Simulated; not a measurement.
The calculation used DFT PBE, scalar-relativistic, plane waves, PAW. All cells share a 420 eV cutoff and Γ-centred k meshes spaced about 0.3 Å⁻¹ or finer (0.25 for metals, 2π included). Collinear spin where magnetic atoms keep a moment.

All energies are static (0 K, no zero-point motion).

Two relaxed structures of FeCu2Te3:

A. (ferromagnetic moments up to 2.8 μB)

```xyz
6
Lattice="3.5938 0.0000 0.0000 0.0000 3.5938 0.0000 0.0000 0.0000 12.1476" Properties=species:S:1:pos:R:3 pbc="T T T"
Fe    1.7969    1.7969    1.6959
Cu    0.0000    0.0000    0.2168
Cu    1.7969    1.7969    6.8895
Te    0.0000    0.0000    7.4685
Te    0.0000    0.0000    2.8215
Te    1.7969    1.7969   11.2769
```

B. (ferromagnetic moments up to 2.9 μB)

```xyz
6
Lattice="4.1058 0.0000 0.0000 -2.0529 3.5557 0.0000 0.0000 0.0000 8.9832" Properties=species:S:1:pos:R:3 pbc="T T T"
Fe    0.0000    0.0000    0.0000
Cu    0.0000    2.3705    0.8105
Cu    2.0529    1.1852    8.1727
Te    0.0000    2.3705    6.9214
Te    2.0529    1.1852    2.0618
Te    0.0000    0.0000    4.4916
```

**Question.** Which is lower in energy, and by how much?

**Answer.** A is lower, by 31 meV/atom. A has space group P4mm (No. 99), 26.1 Å³/atom and no gap on its mesh; B has space group P-3m1 (No. 164), 21.9 Å³/atom and no gap. Counting Te atoms around Cu and Fe (those within 1.25 times the shortest such distance or 1.15 times the sum of covalent radii; a slash parts the counts of unlike sites), A has Fe 5, Cu 4/5 and B has Fe 6, Cu 4. Even the lower one lies +0.19 eV/atom against the reference forms of the elements (uncorrected), so neither is stable at this level. In A, Fe has 1 Te at 2.57 Å, 4 Te at 2.78 Å and 4 Cu at 2.94 Å; around Cu on its first site lie 1 Te at 2.60 Å, 4 Te at 2.76 Å and 4 Fe at 2.94 Å; Te on its first site has 4 Cu at 2.61 Å; 3 more sites not described. In B, around Fe lie 6 Cu at 2.51 Å and 6 Te at 3.14 Å; around Cu lie 3 Fe at 2.51 Å, 3 Te at 2.68 Å, 3 Cu at 2.87 Å and 1 Te at 2.87 Å; around Te on a site of symmetry 3m lie 3 Cu at 2.68 Å, 1 Cu at 2.87 Å, 3 Fe at 3.14 Å and 3 Te at 3.39 Å; 1 more site not described. Both come from trial cells of a structure search, whose lowest cell (P-6m2, 25.2 Å³/atom) lies 13 meV/atom below the lower of the two.

No dispersion correction is applied, so the spacing and binding between layers, chains or molecules are poorly described (P4mm), and this can change margins and order among such cells. These runs have no spin–orbit coupling, which can matter for Te. Another magnetic order may lie lower. Cells relaxed within their symmetry can be saddle points. Some structure types and database cells were kept out of the candidates from the start, so a known form may be missing.

Time and hardware: 3 of the runs behind this (PBE cell relaxation; inputs of 6 atoms) took 2 to 11 min of wall time each, on 1 to 4 threads of Arm Neoverse V1. Launch command of the longest: `dft run input.yaml --threads 1 --pin off --max-ram 2560MiB --backend cpu --events-out ev --progress --plain --runs-dir out`. The hosts were shared with other jobs. The program was a development build.
